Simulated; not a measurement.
What a trial cell of ReW relaxes into

All numbers below come from DFT PBE, scalar-relativistic, plane waves, PAW. Cutoff 420 eV, Γ-centred k mesh, Gaussian smearing, no spin polarisation in the final step.

The start puts ReW on the nickel arsenide structure type (P6_3/mmc, No. 194), with Re in place of Ni, W in place of As, at a guessed volume.

```xyz
4
Lattice="3.5640 0.0000 0.0000 -1.7820 3.0865 0.0000 0.0000 0.0000 5.0914" Properties=species:S:1:pos:R:3 pbc="T T T"
Re    0.0000    0.0000    0.0000
Re    0.0000    0.0000    2.5457
W     0.0000    2.0576    1.2728
W     1.7820    1.0288    3.8185
```

Cell and atoms relax at zero pressure; the relaxation can't lower the symmetry of the start. After a coarse first stage the cell is made exact in the group found at 0.06 Å.

Formation energies are uncorrected and refer to the elements' standard structures at the same level.

Question: Describe the relaxed structure.

Answer: It keeps P6_3/mmc (No. 194). The result has the nickel arsenide (Re on Ni sites) structure. Conventional cell: a = 4.035 Å, c = 5.156 Å. Re has 2 Re at 2.58 Å and 6 W at 2.66 Å; around W lie 6 Re at 2.66 Å.

```
Re W
1.0
     4.03548    0.00000    0.00000
    -2.01774    3.49482    0.00000
     0.00000    0.00000    5.15565
Re W
2 2
Direct
  0.00000 0.00000 0.00000
  0.00000 0.00000 0.50000
  0.33333 0.66667 0.25000
  0.66667 0.33333 0.75000
```

Question: What are its volume, energy, density and gap?

Answer: The volume per atom is 18.18 Å³ and the density is 16.90 g/cm³. The energy over the elements is 0.83 eV/atom and the gap on the 12×12×10 mesh is 0 eV (a metal).

The final run used a 12×12×10 mesh on its 4-atom cell and 0.10 eV smearing. The k mesh leaves about 4 meV/atom of noise in metals. Spin–orbit coupling is left out. Symmetry constrained the relaxation, so the result can be a saddle point. The steps took of the order of 110 core-seconds in all.

Cost: 3 runs of about 1.8 core-minutes in all, on Arm Neoverse V2 (shared hosts).